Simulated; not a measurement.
What a trial cell of Zr2Ta relaxes into

Computed with DFT PBE, scalar-relativistic, plane waves, PAW.

Zr2Ta was placed on the fluorite structure type (Fm-3m, No. 225), with Ta in place of Ca, Zr in place of F, at a guessed volume.

Input of the last, converged step (default PAW datasets):

```yaml
crystal:
  lattice:
    - [0.0, 3.3013675774, 3.3013675774]
    - [3.3013675774, 0.0, 3.3013675774]
    - [3.3013675774, 3.3013675774, 0.0]
  atoms:
    - { symbol: Zr, position: [0.25, 0.25, 0.25] }
    - { symbol: Zr, position: [0.75, 0.75, 0.75] }
    - { symbol: Ta, position: [0.0, 0.0, 0.0] }
basis:
  ecutwfc: 420
kpoints:
  mp_grid: { grid: [12, 12, 12] }
hamiltonian:
  xc: pbe
scf:
  occupations: { method: gaussian, width: 0.1 }
output:
  forces: true
  stress: true
  eigenvalues: true
  write_density: true
  write_potential: true
  elf: true
  volumetric_format: npy
relax:
  adjacent_minimum: "off"
  f_tol: 0.01
  max_steps: 80
  cell: { stress_tol: 0.05 }
```

Launched as:

```bash
dft run input.yaml --threads 1 --pin off --max-ram 2560MiB --backend cpu --events-out ev --progress --plain --runs-dir out
```

Time: 41 s on 1 thread of Intel(R) Xeon(R) Platinum 8259CL CPU @ 2.50GHz (Skylake/Cascade Lake), on a shared host, peak memory 0.5 GiB.

End of the output:

```
SCF converged after 4 iterations
Free energy (F): -18297.765900 eV
Harris-Foulkes:  -18297.765900 eV  (|F-HF|=0.00e0)
Internal energy: -18297.745264 eV  (E = F + TS)
E sigma→0 (E₀):  -18297.755582 eV
Entropy (-TS):   -0.020636 eV (-6.879 meV/atom)
Fermi energy:    13.005103 eV
--- Per-component energies (eV) ---
  E_band       = -381.384192
  E_kinetic    = 1032.253685
  E_local      = -2255.239349  (includes V_loc(G=0)·N_el)
  E_nonlocal   = 180.283245
  E_hartree    = 759.954774
  E_xc         = -540.125390
  E_vxc        = -583.885828  (∫ρ·V_xc dr)
  E_paw        = -14305.604965  (= ΣΔE_a)
  E_vpaw       = -274.705704  (= ΣTr[D̂ρ^β])
  E_aug_tail   = 0.000215  (compensation charges beyond the density's cutoff)
  E_ewald      = -3169.267479
  E_smearing   = -0.020636  (= −TS)
  E_closure    = 0.000000  (closes the sum)
  Σ components = -18297.765900   (vs F -18297.765900, Δ=0.00e0)
--- Forces (eV/Å), atoms counted from 1 ---
  atom   1  Zr     0.00000000     0.00000000     0.00000000
  atom   2  Zr     0.00000000     0.00000000     0.00000000
  atom   3  Ta     0.00000000     0.00000000     0.00000000
  max |Σ_I F_I| component: 2.31e-17 eV/Å
--- Stress (GPa, compression-positive) ---
       -0.001011       0.000000       0.000000
        0.000000      -0.001011       0.000000
        0.000000       0.000000      -0.001011
  P = ⅓ Tr σ = -0.0010 GPa (-0.010 kbar)
--- Relaxed structure (3 steps of the walk, 2 accepted, 1 SCFs on fresh bases) ---
  F+E_penalty+E_count = -18297.76589962 eV   max|allowed force component| = 1.684e-17 eV/Å   (the final SCF, on the basis selected at the relaxed cell)
  cell:  # Å, volume = 72.1936 Å³
    - [0.000000, 3.304884, 3.304884]
    - [3.304884, 0.000000, 3.304884]
    - [3.304884, 3.304884, 0.000000]
  atoms:
    - { symbol: Zr, position: [0.25, 0.25, 0.25] }
    - { symbol: Zr, position: [0.750000, 0.750000, 0.750000] }
    - { symbol: Ta, position: [0.000000, 0.000000, 0.000000] }
```

Total energies depend on the potentials used, so only differences within one code and one set of settings carry meaning.

The result has space group Fm-3m (No. 225). Zr has 4 Ta at 2.86 Å and 6 Zr at 3.30 Å; Ta is coordinated by 8 Zr at 2.86 Å.

Against the elements it lies at 0.72 eV/atom. The zero of energy is the elements' standard structures at the same level; no fitted shifts are applied.

For metals, differences of a few meV/atom aren't resolved. Spin–orbit coupling is left out.

A later test with randomly moved atoms came back to it.